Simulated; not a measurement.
**SnO: the band gap up the ladder of functionals**

One table from this session's results is given with a row withheld; the runs are named, their logs left out.

The runs shown are made with an electronic-structure code. PAW datasets, plane waves. (Calculated; spin-unpolarised; the phase may be known or hypothetical.)

## The cell

The cell was relaxed beforehand with r2SCAN.

The sheet's in-plane cell has a = 3.302 Å, b = 3.302 Å (γ = 120.0°), and its outermost atoms lie 1.00 Å apart along the normal. Sn has 3 O at 2.15 Å; O has 3 Sn at 2.15 Å.

As a file:

```
Sn O
1.0
     3.30224    0.00000    0.00000
    -1.65112    2.85983    0.00000
     0.00000    0.00000   25.80303
Sn O
1 1
Direct
  0.33333 0.66667 0.29849
  0.66667 0.33333 0.33709
```
Periodic in the plane only; c spans the vacuum.

The first run:

The input, input.yaml:

```yaml
crystal:
  lattice:
    - [3.3022416648, 0.0, 0.0]
    - [-1.6511208324, 2.8598251712, 0.0]
    - [0.0, 0.0, 25.8030314283]
  atoms:
    - { symbol: Sn, position: [0.3333333333, 0.6666666667, 0.2984929961] }
    - { symbol: O, position: [0.6666666667, 0.3333333333, 0.3370912393] }
  periodic: [true, true, false]
kpoints:
  mp_grid: { grid: [12, 12, 1] }
  band_path:
    path:
      - [0, 0, 0]
      - [0.5, 0, 0]
      - [0.3333333333333, 0.3333333333333, 0]
      - [0, 0, 0]
    npoints: 10
hamiltonian:
  xc: pbe
scf:
  occupations: { method: fermi_dirac, width: 0.02 }
  n_extra_bands: 4
output:
  forces: true
  stress: true
  eigenvalues: true
```

The run is started by

```
$ dft run input.yaml --threads 2 --pin off --max-ram 29491MiB --backend cpu --events-out ev --progress --plain --runs-dir out
```

Steps of the session up to this table: Band structure with PBE; Single point with r2SCAN; HSE06; Single point with PBE+SOC; PBE0 at the same geometry; Single point with LDA; Single point with HSE06+SOC; Hartree-Fock; r2SCAN0.

One of the session's tables, all rows but one given; the rest of the session is left out.

| level | gap (eV) |
| --- | --- |
| PBE | 1.63 |
| r2SCAN | 1.88 |
| HSE06 | 2.18 |
| PBE+SOC | 1.63 |
| PBE0 | ? |
| LDA | 1.64 |
| HSE06+SOC | 2.18 |
| Hartree-Fock | 7.21 |
| r2SCAN0 | 3.07 |

**Question.** Estimate the row for PBE0.

**Answer.** gap (eV): 2.86. In the column «gap (eV)» it lies between HSE06+SOC (2.18) and r2SCAN0 (3.07).

Meshes: PBE 12×12×1, r2SCAN 12×12×1, HSE06 6×6×1, PBE+SOC 12×12×1, PBE0 6×6×1, LDA 12×12×1, HSE06+SOC 6×6×1, Hartree-Fock 6×6×1, r2SCAN0 6×6×1

In words: The gap runs from 1.63 eV (PBE+SOC) to 7.21 eV (Hartree-Fock). PBE reaches 75 % of the HSE06 value, and r2SCAN 86 %. PBE0 lies 0.67 eV above HSE06, which differs from it by screening the long-range exchange.

Caveats from the session: Warnings in the runs' records: stress exchange threshold loose, stress scf threshold loose, xc potential rough in thin density.

Cost: 9 timed runs behind this (inputs of 2 atoms) took 4.3 to 52 s of wall time each (median 37 s), on 2 threads of AMD EPYC 7R13 (Zen 3), plus one NVIDIA H100 GPU for 6 of the runs. For example: LDA single point, 4.3 s on 2 threads; PBE band structure, 4.9 s on 2 threads; r2SCAN single point, 9.4 s on 2 threads; PBE0 single point, 37 s on one NVIDIA H100 GPU, with 2 threads; r2SCAN0 single point, 44 s on one NVIDIA H100 GPU, with 2 threads; HSE06 single point, 46 s on one NVIDIA H100 GPU, with 2 threads. Each time covers all that its run computed. The hosts were shared, so the times are rough. The program was a development build.
